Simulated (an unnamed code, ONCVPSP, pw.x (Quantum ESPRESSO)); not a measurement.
## Equation-of-state test of one ONCV potential (molybdenum (Mo))

molybdenum (Mo), optimised norm-conserving Vanderbilt (ONCV), made with ONCVPSP 4.0.1.1 (patched build) (PBE, scalar-relativistic). Core [Ar] 3d10, reference 4s2 4p6 4d5 5s0.75 5p0.25. Waves: 4s+5s: rc 1.95 bohr, ncon 4, nbas 7, qcut 7.2 1/bohr, 2 projectors; 4p+5p: rc 2.15 bohr, ncon 4, nbas 7, qcut 5.3 1/bohr, 2 projectors; 4d: rc 2.45 bohr, ncon 4, nbas 9, qcut 5.4 1/bohr, 2 projectors, debl 3.9 Ha. Local part: polynomial inside 1.45 bohr (lpopt 5, dvloc0 0 Ha). Core correction: Teter function fitted to the true core (icmod 2), fcfact 0.2.

Crystal test: bcc Mo in pw.x 7.5, no spin, 15³ k-points, Fermi–Dirac smearing 0.01 Ry, cutoffs 50/200 Ry. The lattice is a test structure that the element need not adopt, and mesh and smearing are coarse.

pw.x input:

```
&control
  calculation='scf', prefix='x', pseudo_dir='./', outdir='./tmp', tstress=.true., disk_io='none'
/
&system
  ibrav=0, nat=1, ntyp=1, ecutwfc=50, ecutrho=200, nbnd=15,
  occupations='smearing', smearing='fd', degauss=0.01
/
&electrons
  conv_thr=1e-09, mixing_beta=0.4, electron_maxstep=70
/
ATOMIC_SPECIES
Mo 1.0 Mo.UPF
CELL_PARAMETERS angstrom
  -1.58082582 1.58082582 1.58082582
  1.58082582 -1.58082582 1.58082582
  1.58082582 1.58082582 -1.58082582
ATOMIC_POSITIONS crystal
Mo 0.0000 0.0000 0.0000
K_POINTS automatic
15 15 15 0 0 0
```

```bash
pw.x < Mo.scf.in > Mo.scf.out
```

How does the run end?

It converges; the pressure is 2.32 GPa against -0.00 GPa from all-electron LAPW. Atomic configuration tests: 1 of 4 tests not solved or not reliable. The log shows:

```
     charge density cutoff     =     200.0000  Ry
     scf convergence threshold =      1.0E-09
     Exchange-correlation= PBE
     number of k points=   120  Fermi-Dirac smearing, width (Ry)=  0.0100
     iteration #  1     ecut=    50.00 Ry     beta= 0.40
     total energy              =    -148.07082986 Ry
     estimated scf accuracy    <       0.13511386 Ry
     iteration #  2     ecut=    50.00 Ry     beta= 0.40
     total energy              =    -148.07501100 Ry
     estimated scf accuracy    <       0.01659544 Ry
     iteration #  3     ecut=    50.00 Ry     beta= 0.40
     total energy              =    -148.07692303 Ry
     estimated scf accuracy    <       0.00107018 Ry
     iteration #  4     ecut=    50.00 Ry     beta= 0.40
     total energy              =    -148.07699051 Ry
     estimated scf accuracy    <       0.00004154 Ry
     iteration #  5     ecut=    50.00 Ry     beta= 0.40
     total energy              =    -148.07699487 Ry
     estimated scf accuracy    <       0.00000308 Ry
     iteration #  6     ecut=    50.00 Ry     beta= 0.40
     total energy              =    -148.07699556 Ry
     estimated scf accuracy    <       0.00000009 Ry
     iteration #  7     ecut=    50.00 Ry     beta= 0.40
     total energy              =    -148.07699555 Ry
     estimated scf accuracy    <       0.00000002 Ry
     iteration #  8     ecut=    50.00 Ry     beta= 0.40
     the Fermi energy is    21.1785 ev
!    total energy              =    -148.07699556 Ry
     estimated scf accuracy    <          3.0E-10 Ry
     smearing contrib. (-TS)   =      -0.00299779 Ry
     The total energy is F=E-TS. E is the sum of the following terms:
     one-electron contribution =     -17.59820769 Ry
     hartree contribution      =      17.81350255 Ry
     xc contribution           =     -28.90337446 Ry
     ewald contribution        =    -119.38591817 Ry
     convergence has been achieved in   8 iterations
          total   stress  (Ry/bohr**3)                   (kbar)     P=       23.20
     Message from routine punch:
     Nothing written, as per user request (disk_io='none')
```

One of the runs behind this, made with ONCVPSP, needed 7.5 s of wall time on one thread of Intel Xeon Platinum 8259CL. Command: `oncvpsp.x < Mo.dat > Mo.out`. The host was shared with other jobs, which can slow a run.
